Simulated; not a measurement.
Free-standing sheet of TaO₂ (a trial structure of the 1T type), relaxed with PBE+D3(BJ):

```
CELL_PARAMETERS angstrom
3.02906 0.00000 0.00000
-1.51453 2.62325 0.00000
0.00000 0.00000 32.00000
ATOMIC_POSITIONS crystal
Ta 0.00000 0.00000 0.50000
O 0.33333 0.66667 0.53521
O 0.66667 0.33333 0.46479
```

Theory: DFT PBE+D3(BJ), scalar-relativistic, plane waves, PAW. Settings: cutoff 420 eV, Γ-centred mesh 15×15×1 on the computed 3-atom cell, Gaussian smearing of 0.10 eV; no spin polarisation. The sheet is isolated along c (Coulomb cut-off).

For this level, the band gap on the sampled k points is none (metal) and the work function is 5.12 eV.

(1) What does r2SCAN give at the same atoms (15×15×1 mesh, 500 eV)?

Spin-orbit coupling is left out, which matters for the bands of heavy elements. Spin polarisation was left out, and a magnetic state may lie lower.

Results:

(1) Band gap on the sampled k points none (metal); work function 5.16 eV.

Wall time of the runs with 3 atoms in the input: r2SCAN single point, 25 s; PBE+D3(BJ) single point, 55 s. They ran on one thread (processor not recorded). The times give a sense of scale, and aren't a controlled comparison. The program was a development build.
